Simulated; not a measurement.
This is a relaxation of cell and atoms with a PAW code on HgSe in the rocksalt structure; the level of theory is r2SCAN. The starting cell comes from a relaxation with PBE.

```yaml
crystal:
  lattice:
    - [0.0, 2.8972339163, 2.8972339163]
    - [2.8972339163, 0.0, 2.8972339163]
    - [2.8972339163, 2.8972339163, 0.0]
  atoms:
    - { symbol: Hg, position: [0.0, 0.0, 0.0] }
    - { symbol: Se, position: [0.5, 0.5, 0.5] }
kpoints:
  mp_grid: { grid: [8, 8, 8] }
hamiltonian:
  xc: r2scan
scf:
  occupations: { method: fermi_dirac, width: 0.02 }
relax:
  f_tol: 0.005
  cell: {}
output:
  write_density: true
  write_potential: true
  elf: true
  volumetric_format: npy
```

In the abridged output below, numbers in square brackets stand for lines, or ends of lines, that were taken out.
```
Functional definition: r2SCAN
Crystal: 2 atoms, lattice volume = 48.639 Å³
Basis set: ecut = 500 eV, 1243 PW (Γ)
Bands: 22, of which v1, the nominal top of the filled ones, is band 18 counted from 1 (17 counted from 0)
[1]
preconditioner: auto → LDOS  [metal: Δε(μ)=0.016 eV  σ=0.020 eV  ℏωp=22.6 eV  β→1.0]
relax step 1: F+E_penalty+E_count = -19306.18837009 eV  P = -1.814 GPa  Ω = 48.639 Å³
--- Relaxed structure (4 steps of the walk, 4 accepted, 1 SCFs on fresh bases) ---
[2]
```

Q: Fill in the blanks. They hold the relaxed structure, the symmetry found.

A:
```
[1]
Symmetry: 48 space group operations
Space group: Fm-3m (ITA 225)
[2]
  F+E_penalty+E_count = -19306.19652030 eV
  cell:  # Å, volume = 47.2460 Å³
    - [0.000000, 2.869317, 2.869317]
    - [2.869317, 0.000000, 2.869317]
    - [2.869317, 2.869317, 0.000000]
  atoms:
    - { symbol: Hg, position: [0.000000, 0.000000, 0.000000] }
    - { symbol: Se, position: [0.500000, 0.500000, 0.500000] }
```
The trailing digits, and the zero of the energies, depend on the potentials and thresholds.

In 4 steps the volume changed by -2.9 %; between the first SCF and the last, each on a basis chosen for its cell, the energy fell by 4.1 meV an atom. Final cell: space group Fm-3m (No. 225), cubic; conventional cell a = 5.739 Å, 23.62 Å³ an atom. Hg has 6 Se at 2.87 Å; Se has 6 Hg at 2.87 Å.

Command: `dft run input.yaml --threads 2 --pin off --max-ram 2211MiB --backend cpu --events-out ev --progress --plain --runs-dir out`. Wall time 22 s on 2 threads of Arm Neoverse N1, on a shared host, load about 0.9 per core; peak host memory 0.53 GiB.

The calculation is spin-unpolarised, and the structure need not be a phase that has been made.

Where bands overlap, v1 and c1 are numbered by the electron count and aren't everywhere filled or empty.
